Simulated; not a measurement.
**Two states of HfCo3B2**

```yaml
crystal:
  lattice:
    - [4.87386, 0.00000, 0.00000]
    - [-0.00076, -3.05050, 0.00000]
    - [0.00000, 0.00000, 14.04863]
  atoms:
    - { symbol: B, position: [0.41625, 0.93379, 0.04691] }
    - { symbol: B, position: [0.91735, 0.95615, 0.13909] }
    - { symbol: Co, position: [0.63077, 0.42988, 0.10628] }
    - { symbol: Co, position: [0.95364, 0.52304, 0.26104] }
    - { symbol: Co, position: [0.17140, 0.50780, 0.07535] }
    - { symbol: Hf, position: [0.41623, 0.05074, 0.22940] }
```

The numbers come from plane-wave PAW DFT: r2SCAN, with U_eff = 3.41 eV on Co d (all-electron-ortho-atomic projectors), 500 eV, 4×6×1 (shifted by 0, 0.5, 0 steps) k points, fermi-dirac occupations (width 0.1 eV). Nothing was relaxed.

State A: Co3 up, Co4 down, Co5 up (collinear spin). State B: Co3 up, Co4 up, Co5 up (collinear spin).

Task: Which state is lower, and how do they differ?

Result: State A is lower by 22.7 meV an atom at zero smearing.

```csv
state,free energy (meV/atom),largest moment in a small sphere (μB),net moment (μB/cell),gap on mesh (eV),pressure (GPa),largest force (eV/Å)
A,0.0,1.80,1.57,metal,0.9,3.71
B,22.3,1.87,5.22,metal,1.1,3.61
```

Origin: a slab in vacuum, so it need not be a known compound. Caveats: the exchange-correlation potential is rough where the density is thin; the k mesh is coarse if the cell is a metal; atoms or cell far from equilibrium; stress is the mean over slab and vacuum.

Run times: of two timed runs behind this (inputs of 6 atoms), the shorter took 2.6 min of wall time and the longer 7.5 min, on one thread (processor not recorded). The program was a development build.
